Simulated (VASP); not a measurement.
TiSb:

```
Ti Sb
1.0
     1.81131    3.13729    0.00000
    -1.81131    3.13729    0.00000
     0.00000    0.00000    7.08577
Ti Sb
2 2
Direct
  0.00000 0.00000 0.00000
  0.00000 0.00000 0.50000
  0.33330 0.33340 0.25000
  0.66660 0.66670 0.75000
```

The cell was built by a generator and needn't be a form met in nature.

```yaml
Program: VASP 6.6.1
Task: relaxation of cell and atoms
Functional: PBE
Potentials_or_basis: VASP PAW PBE potentials, release 64 (Ti_sv, Sb)
Cutoff: 600 eV
k_mesh: 8 × 8 × 4
Occupations: methfessel-paxton, width 0.0411 eV
Spin: no spin polarisation
```

At the start: pressure 7.1 GPa; volume 20.13 Å³/atom.

Q: How do energy, volume and symmetry change on relaxing?

A: Over 9 steps the energy falls by 92.3 meV/atom and the volume is 22.15 Å³/atom (+10.0 %); space group P6_3/mmc (No. 194, to 0.05 Å).

The path:
| step | energy change (eV) | largest force (eV/Å) | pressure (GPa) | volume (Å³) |
| --- | --- | --- | --- | --- |
| 1 | 0.0000 | 0.0015 | 7.12 | 80.53 |
| 2 | -0.0548 | 0.0005 | -4.65 | 91.41 |
| 3 | -0.1273 | 0.0008 | -0.08 | 86.51 |
| 4 | -0.1546 | 0.0004 | -0.21 | 86.90 |
| 5 | -0.2477 | 0.0009 | -0.44 | 87.92 |
| 6 | -0.3682 | 0.0038 | -0.58 | 89.20 |
| 7 | -0.3682 | 0.0037 | -0.61 | 89.17 |
| 8 | -0.3546 | 0.0025 | 2.29 | 86.54 |
| 9 | -0.3694 | 0.0025 | -0.01 | 88.58 |

Final structure:
```
Ti Sb
1.0
     2.01162    3.48423    0.00000
    -2.01162    3.48423    0.00000
     0.00000    0.00000    6.31939
Ti Sb
2 2
Direct
  0.99993 0.00007 0.00000
  0.99993 0.00007 0.50000
  0.33334 0.33330 0.25000
  0.66670 0.66666 0.75000
```

Time and hardware: the PBE cell relaxation behind this (4 atoms in its input) needed 69 min on one MPI rank of Intel Xeon Platinum 8375C (Ice Lake). Command: `mpirun -np 1 vasp_std > vasp.out`. The host was shared with other jobs, which can slow a run.
